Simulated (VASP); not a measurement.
Nb2SiO2:

```
Nb Si O
1.0
    -1.76151    1.76151    5.50009
     1.76151   -1.76151    5.50009
     1.76151    1.76151   -5.50009
Nb Si O
2 1 2
Cartesian
  0.0000 0.0000 1.5626
  0.0000 0.0000 9.4376
  0.0000 0.0000 5.5001
  0.0000 0.0000 6.9654
  0.0000 0.0000 4.0348
```

The cell was built by a generator and needn't be a form met in nature.

| Property | Result |
| --- | --- |
| Program | VASP 6.6.1 |
| Task | relaxation of cell and atoms |
| Functional | PBE |
| Potentials or basis | VASP PAW PBE potentials, release 64 (Nb_sv, Si, O) |
| Cutoff | 520 eV |
| k mesh | 6 × 6 × 6 |
| Occupations | gaussian, width 0.15 eV |
| Spin | no spin polarisation |

At the start: pressure 8.5 GPa; volume 13.65 Å³/atom.

Problem. How do energy, volume and symmetry change on relaxing?

Solution. Over 19 steps the energy falls by 1242.6 meV/atom and the volume is 11.79 Å³/atom (-13.6 %); space group I4/mmm (No. 139, to 0.05 Å).

Step by step:
| step | energy change (eV) | largest force (eV/Å) | pressure (GPa) | volume (Å³) |
| --- | --- | --- | --- | --- |
| 1 | 0.0000 | 9.9678 | 8.46 | 68.26 |
| 2 | -2.8141 | 1.5639 | -28.82 | 74.04 |
| 3 | -2.9869 | 1.6866 | -28.21 | 74.33 |
| 4 | -3.2916 | 1.6562 | -30.29 | 74.88 |
| 5 | -3.7545 | 0.7561 | -33.86 | 75.85 |
| 6 | -0.6985 | 4.8642 | 106.68 | 45.83 |
| 7 | -6.0481 | 0.6856 | -10.53 | 61.88 |
| 8 | -6.0693 | 0.8060 | -6.67 | 60.94 |
| 9 | -6.0706 | 0.8476 | -5.59 | 60.66 |
| 10 | -6.1795 | 0.5810 | 2.29 | 58.64 |
| 11 | -6.1848 | 0.5579 | 0.74 | 58.99 |
| 12 | -6.2100 | 0.0576 | -0.81 | 59.11 |
| 13 | -6.2110 | 0.0503 | -0.98 | 59.14 |
| 14 | -6.2100 | 0.2056 | -1.50 | 59.18 |
| 15 | -6.2112 | 0.0501 | -1.35 | 59.14 |
| 16 | -6.2111 | 0.0354 | 2.08 | 58.33 |
| 17 | -6.2138 | 0.0206 | 0.55 | 58.73 |
| 18 | -6.2139 | 0.0214 | 0.61 | 58.75 |
| 19 | -6.2131 | 0.0340 | -0.11 | 58.95 |

Final structure:
```
CELL_PARAMETERS angstrom
-1.45265 1.45265 6.98358
1.45265 -1.45265 6.98358
1.45265 1.45265 -6.98358
ATOMIC_POSITIONS crystal
Nb 0.13807 0.13807 0.00000
Nb 0.86193 0.86193 0.00000
Si 0.50000 0.50000 0.00000
O 0.69832 0.69832 0.00000
O 0.30167 0.30167 0.00000
```

Caveat: the k mesh is coarse (spacing up to 0.42 Å⁻¹), so the values aren't converged.

The PBE cell relaxation behind this (5 atoms in its input) took 15 min (wall time) on one MPI rank of Intel Xeon Platinum 8488C (Sapphire Rapids). Command: `mpirun -np 1 vasp_std > vasp.out`. The host was shared with other jobs.
